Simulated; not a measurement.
AlB2-type EuGe2

Method: PBE, scalar-relativistic; collinear spin; PAW, 420 eV, 10×10×8 k-mesh, Gaussian smearing of 0.05 eV; PAW files: the program's generated set soft_2.

```cif
data_structure
_symmetry_space_group_name_H-M 'P 1'
_symmetry_Int_Tables_number 1
_cell_length_a 4.4149
_cell_length_b 4.4149
_cell_length_c 4.2170
_cell_angle_alpha 90.000
_cell_angle_beta 90.000
_cell_angle_gamma 120.000
_cell_volume 71.18
loop_
_atom_site_label
_atom_site_type_symbol
_atom_site_fract_x
_atom_site_fract_y
_atom_site_fract_z
_atom_site_occupancy
Eu1 Eu 0.00000 0.00000 0.00000 1
Ge1 Ge 0.33333 0.66667 0.50000 1
Ge2 Ge 0.66667 0.33333 0.50000 1
```

The start was a prototype's sites filled with these elements, not a measured cell.

The geometry is fixed. Moments are started on Eu in several ways. q is the propagation vector of an order in a doubled cell, in units of this cell's reciprocal vectors; doubled cells take an equivalent mesh or are counted from a ferromagnetic run in the same cell, unless said otherwise. Energies count from the first row, the state in which the cell was relaxed.

The starts:
- ferromagnetic
- no spin polarisation
- antiparallel, q = (0, 0, 1/2)
- antiparallel, q = (0, 1/2, 0)
- antiparallel, q = (0, 1/2, 1/2)

**Question.** Which start ends lowest?

**Answer.** Lowest, alike within 0.5 meV/atom: antiparallel, q = (0, 1/2, 0); antiparallel, q = (0, 1/2, 1/2), though «ferromagnetic» and «antiparallel, q = (0, 0, 1/2)» lie within 1.4 meV/atom, too near to part.

```csv
start,largest typed moment (μB),ΔE (meV/atom),gap on the mesh (eV),P (GPa),final spin moments (μB)
ferromagnetic,7.00,0.0,metal,0.0,Eu 6.73
no spin polarisation,0.00,2328.4,metal,-3.4,none
"antiparallel, q = (0, 0, 1/2)",7.00,0.3,metal,0.3,"Eu 6.74, -6.74"
"antiparallel, q = (0, 1/2, 0)",7.00,-1.1,metal,0.3,"Eu 6.75, -6.75"
"antiparallel, q = (0, 1/2, 1/2)",7.00,-0.7,metal,0.3,"Eu 6.74, -6.74"
```

The program marks the state without spin polarisation as possibly unstable.

The row without spin polarisation prices the pairing of the open shell's electrons, not a magnetic ordering energy.

Only orders that fit these small cells were tried, so the real crystal's order may be another.

Without a U the 4f levels of Eu lie too near the Fermi level, so their share of the states there, and what hangs on it, is overstated. Spin–orbit coupling is left out. Site moments are of spin, integrated over atomic spheres.

A lower state of the open shells can't be excluded.

Cost: 7 of the runs behind this (inputs of 3 to 6 atoms) took 18 s to 2.1 min of wall time each (median 52 s), on 2 threads of Arm Neoverse V2. Among them: PBE single point (5 runs, 3 to 6 atoms), 18 s to 2.1 min each; PBE cell relaxation (3 atoms), 78 s. Launch command: `dft run input.yaml --threads 2 --pin off --max-ram 2662MiB --backend cpu --events-out ev --progress --plain --runs-dir out`. Each time covers all that its run computed. The hosts were shared, so the times are rough. The program was a development build.
